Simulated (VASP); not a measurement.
# Si: surface energy

Si, slab, 10 atoms in the cell. PBE; PAW potentials Si (PBE set).

Crystal: Si, Fd-3m; Vacuum (Å): 12; k-point spacing in the plane (1/Å): 0.35; Face: (1 1 1); Atomic planes: 10; Free planes on each face: all; Starting cell: bulk cell relaxed first with the same functional.

## Input

INCAR.step1:
```
PREC     = Accurate       # precision mode
ENCUT    = 370            # plane-wave cutoff, eV
EDIFF    = 1E-7           # SCF threshold, eV
ISMEAR   = 0              # smearing method
SIGMA    = 0.05           # smearing width, eV
LREAL    = False          # projectors in reciprocal space
LASPH    = True           # aspherical terms in the spheres
ALGO     = Normal         # electronic algorithm
NELM     = 120            # most SCF steps
LWAVE    = False          # write WAVECAR
LCHARG   = False          # write CHGCAR
GGA      = PE             # functional
KPAR     = 4             
```

INCAR.step3, as INCAR.step1 but for:
```
+ LVHAR = True
+ LVACPOTAV = True
+ LDIPOL = True
+ IDIPOL = 3
+ DIPOL = 0.5 0.5 0.5
+ AMIN = 0.01
+ IBRION = 2
+ NSW = 80
+ EDIFFG = -0.005
+ ISIF = 2
```

KPOINTS.step1:
```
Automatic mesh
0
Gamma
  6 6 17
  0 0 0
```

KPOINTS.step2:
```
Automatic mesh
0
Gamma
  6 6 1
  0 0 0
```

POSCAR.step1:
```
Si
1.0
    3.8664073631      0.0000000000      0.0000000000
   -1.9332036816      3.3484069979      0.0000000000
    1.9332036816      1.1161356660      3.1569083924
Si
2
Direct
    0.0000000000      0.0000000000      0.0000000000
    0.5000000000      0.7500000000      0.7500000000
```

POSCAR.step2:
```
Si
1.0
    3.8664073631      0.0000000000      0.0000000000
   -1.9332036816      3.3484069979      0.0000000000
    0.0000000000      0.0000000000     25.4168606686
Si
10
Direct
    0.4166666667      0.2083333333      0.2671150929
    0.7500000000      0.8750000000      0.2360637719
    0.0833333334      0.5416666667      0.3913203766
    0.4166666667      0.2083333333      0.3602690557
    0.7500000000      0.8750000000      0.5155256605
    0.0833333334      0.5416666667      0.4844743395
    0.4166666667      0.2083333333      0.6397309443
    0.7500000001      0.8750000000      0.6086796234
    0.0833333334      0.5416666667      0.7639362281
    0.4166666667      0.2083333333      0.7328849071
```

Commands (each step's output is kept before the next begins):
```
cat potpaw_PBE.64/Si/POTCAR > POTCAR
cp INCAR.step1 INCAR
cp KPOINTS.step1 KPOINTS
cp POSCAR.step1 POSCAR
mpirun -np 4 vasp_std > vasp.out
rm WAVECAR CHG
cp KPOINTS.step2 KPOINTS
cp POSCAR.step2 POSCAR
mpirun -np 4 vasp_std > vasp.out
rm WAVECAR CHG
cp INCAR.step3 INCAR
mpirun -np 4 vasp_std > vasp.out
```

## Result

- Surface energy (J/m²): 1.58
- Surface energy, atoms not relaxed (J/m²): 1.65
- Work function, upper and lower face (eV): 4.63, 4.63

Work function: 4.63 eV on both faces.

Spacings from the top against the bulk: -20.3 %, +0.9 %, -2.2 %.

VASP 6.6.1 took 281 s on 4 cores (Intel Xeon Platinum 8124M @ 3.00GHz (Skylake/Cascade Lake)), a shared host.
